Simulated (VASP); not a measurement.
# A VASP 6.6.1 single-point calculation on AgBr

INCAR

```
LCHARG = .FALSE.
LDAU = .TRUE.
NBANDS = 16
NSW = 0
ENCUT = 700
PREC = Accurate
LASPH = .TRUE.
LDAUL = 2 -1
LDAUTYPE = 2
LMAXMIX = 4
LDAUJ = 0 0
ISMEAR = -1
SIGMA = 0.02
IBRION = -1
EDIFF = 1E-7
LDAUU = 5.0 0
LWAVE = .FALSE.
GGA = PE
NELM = 51
LREAL = .FALSE.
ISIF = 2
```

KPOINTS

```
KPOINTS created by Atomic Simulation Environment
0
Gamma
8 8 8
0 0 0
```

POSCAR

```
Ag Br
 1.0000000000000000
     0.0000000000000000    2.8927333558999999    2.8927333558999999
     2.8493423555000001    0.0000000000000000    2.8927333558999999
     2.8493423555000001    2.8927333558999999    0.0000000000000000
 Ag  Br
   1   1
Cartesian
  0.0000000000000000  0.0000000000000000  0.0000000000000000
  2.8493423555000001  2.8927333558999999  2.8927333558999999
```

The recommended PBE PAW datasets give the neutral cell 18 valence electrons.

Command

```
mpirun -np 1 vasp_std
```

Question: Predict the outcome of this run.

Answer: It converged. Results: gap between bands v and c on the k mesh 1.46 eV; least direct gap on the k mesh 2.71 eV; pressure 1.7 GPa. Band v is the last that the valence electrons fill when counted band by band, and c is the next.

OSZICAR

```
N       E                     dE             d eps       ncg     rms          rms(c)
DAV:   1     0.116818586774E+03    0.11682E+03   -0.10032E+04  1904   0.127E+03
DAV:   2     0.476136560738E+00   -0.11634E+03   -0.10910E+03  2352   0.245E+02
DAV:   3    -0.377833727730E+01   -0.42545E+01   -0.42451E+01  2280   0.480E+01
DAV:   4    -0.380257518464E+01   -0.24238E-01   -0.24237E-01  2448   0.382E+00
DAV:   5    -0.380281501721E+01   -0.23983E-03   -0.23983E-03  2336   0.371E-01    0.565E+00
DAV:   6    -0.376542803147E+01    0.37387E-01   -0.65013E-02  2176   0.357E+00    0.364E+00
DAV:   7    -0.377282609714E+01   -0.73981E-02   -0.50555E-02  2168   0.176E+00    0.864E-01
DAV:   8    -0.377410503218E+01   -0.12789E-02   -0.53371E-03  2248   0.731E-01    0.172E-01
DAV:   9    -0.377430390801E+01   -0.19888E-03   -0.53013E-04  2376   0.203E-01    0.321E-02
DAV:  10    -0.377434401106E+01   -0.40103E-04   -0.22350E-05  2440   0.454E-02    0.232E-02
DAV:  11    -0.377436373364E+01   -0.19723E-04   -0.21997E-05  2176   0.357E-02    0.269E-03
DAV:  12    -0.377436389384E+01   -0.16021E-06   -0.18506E-07  2440   0.386E-03    0.143E-03
DAV:  13    -0.377436391473E+01   -0.20883E-07   -0.16816E-07  2144   0.322E-03
   1 F= -.37743639E+01 E0= -.37743639E+01  d E =-.251499E-10
```

On sound settings PBE gives a gap of 0.63 eV on its mesh and a pressure of 1.9 GPa for the intended cell.

The VASP run behind this (2 atoms in its input) took 23 s of wall time on one MPI rank of Intel Xeon 6975P-C. The host was shared with other jobs, which can slow a run.
